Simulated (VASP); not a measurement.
The system is CdO2.

```
CELL_PARAMETERS angstrom
2.83294 0.00000 0.00000
-1.41647 2.45340 0.00000
0.00000 0.00000 11.01897
ATOMIC_POSITIONS crystal
Cd 0.33333 0.66667 0.25000
Cd 0.66667 0.33333 0.75000
O 0.33333 0.66667 0.62750
O 0.66667 0.33333 0.12750
O 0.33333 0.66667 0.87250
O 0.66667 0.33333 0.37250
```

The cell was built by a generator and needn't be a form met in nature.

| Quantity | Value |
| --- | --- |
| Program | VASP 6.6.1 |
| Task | relaxation of cell and atoms |
| Functional | PBE |
| Potentials or basis | VASP PAW PBE potentials, release 64 (Cd, O) |
| Cutoff | 600 eV |
| k mesh | 9 × 9 × 2 |
| Occupations | gaussian, width 0.1 eV |
| Spin | no spin polarisation |

At the start: pressure 30.7 GPa; volume 12.76 Å³/atom.

Task: How do energy, volume and symmetry change on relaxing?

Result: Over 24 steps the energy falls by 838.0 meV/atom and the volume is 15.28 Å³/atom (+19.7 %); space group P6_3/mmc (No. 194, to 0.05 Å).

Step by step:
```
step  energy change (eV)  largest force (eV/Å)  pressure (GPa)  volume (Å³)
   1              0.0000                1.2594           30.70        76.59
   2             -1.3057                1.6606           -8.95       106.76
   3             -1.6736                1.0160           -0.98        94.47
   4             -2.2103                0.7649           -0.73        95.67
   5             -3.6332                1.0994            0.41        97.06
   6              7.7850               34.7468           39.96        87.95
   7             -3.3697                1.2001           -5.70        96.98
   8             -3.9580                1.6786           -6.12        96.52
   9             -4.7196                0.4248           -7.82        93.60
  10             -4.6439                1.6499           -7.95        95.40
  11             -4.8290                0.9772           -8.37        94.59
  12             -3.9857                5.2987           11.43        85.20
  13             -4.9501                0.0447           -4.18        91.64
  14             -4.9504                0.0925           -4.02        91.54
  15             -5.0037                0.1750            2.00        88.00
  16             -5.0178                0.1120            0.00        89.11
  17             -5.0191                0.0157            0.39        89.11
  18             -5.0193                0.0220            0.55        89.11
  19             -5.0202                0.0238            0.45        89.32
  20             -5.0227                0.0307            0.17        89.95
  21             -5.0252                0.0489           -0.32        91.20
  22             -5.0269                0.0166           -0.13        91.36
  23             -5.0280                0.0452            0.20        91.70
  24             -5.0280                0.0376            0.14        91.66
```

Final structure:
```xyz
6
Lattice="3.6550 0.0000 0.0000 -1.8275 3.1653 0.0000 0.0000 0.0000 7.9226" Properties=species:S:1:pos:R:3 pbc="T T T"
Cd    0.0000    2.1102    1.9807
Cd    1.8275    1.0551    5.9420
O     0.0000    2.1102    5.1181
O     1.8275    1.0551    1.1568
O     0.0000    2.1102    6.7658
O     1.8275    1.0551    2.8045
```

Caveat: the volume moved by over 15 % at a fixed basis, so the end points are rough.

The PBE cell relaxation behind this (6 atoms in its input) needed 12 min of wall time on one MPI rank of Intel Xeon Platinum 8559C (Emerald Rapids). Launch command: `mpirun -np 1 vasp_std > vasp.out`. The host was shared, so the time is rough.
